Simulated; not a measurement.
Computed with an electronic-structure code, DFT PBE, scalar-relativistic, plane waves, PAW. All cells share a 420 eV cutoff and Γ-centred k meshes spaced at most about 0.3 Å⁻¹ (about 0.25 or finer for metals, 2π included). No spin polarisation in the final relaxations.

These are static total energies at zero pressure. All come from trial cells, and lower structures may exist.

Question: Which of these relaxed structures of Hf₃Al₂N₅ is the lowest in energy?
A.

```
Hf Al N
1.0
     1.54103    0.88971   12.84721
    -1.54103    0.88971   12.84721
     0.00000   -1.77943   12.84721
Hf Al N
3 2 5
Direct
  0.00000 0.00000 0.00000
  0.59698 0.59698 0.59698
  0.40302 0.40302 0.40302
  0.19698 0.19698 0.19698
  0.80302 0.80302 0.80302
  0.29795 0.29795 0.29795
  0.89262 0.89262 0.89262
  0.50000 0.50000 0.50000
  0.10738 0.10738 0.10738
  0.70205 0.70205 0.70205
```

B.

```
Hf Al N
1.0
    -1.56243    1.56243   11.06412
     1.56243   -1.56243   11.06412
     1.56243    1.56243  -11.06412
Hf Al N
3 2 5
Cartesian
  0.0000 0.0000 0.0000
  0.0000 0.0000 4.4725
  0.0000 0.0000 17.6558
  0.0000 0.0000 13.2896
  0.0000 0.0000 8.8386
  0.0000 0.0000 2.1694
  0.0000 0.0000 15.2194
  0.0000 0.0000 6.9088
  0.0000 0.0000 19.9588
  0.0000 0.0000 11.0641
```

Answer: A. It has Hf and Al ordered on rock salt sites, space group R-3m (No. 166); the next, B, with Hf and Al ordered on rock salt sites, space group I4/mmm (No. 139), lies 74 meV/atom higher. Counting N atoms around Al and Hf (those within 1.25 times the shortest such distance or 1.15 times the sum of covalent radii, 1.27 where that leaves under three; a plus sign parts nearer from farther groups), the lowest has Hf 6, Al 6 and the next has Hf 6, Al 1+5.

These runs have no spin–orbit coupling, which can matter for Hf. Cells relaxed within their symmetry can be saddle points. Some types were kept out of the candidates beforehand, so the set may lack a known form.

Cost: of two of the runs behind this (PBE cell relaxation; inputs of 10 atoms), the shorter took 2.3 min of wall time and the longer 2.4 min, on 4 threads of Intel Xeon at 2.6 GHz (Ice Lake) or Intel Xeon at 2.8 GHz (Skylake/Cascade Lake). Launch command: `dft run input.yaml --threads 4 --pin off --max-ram 8192MiB --backend cpu --events-out ev --progress --plain --runs-dir out`. The hosts were shared, so the times are rough. The program was a development build.
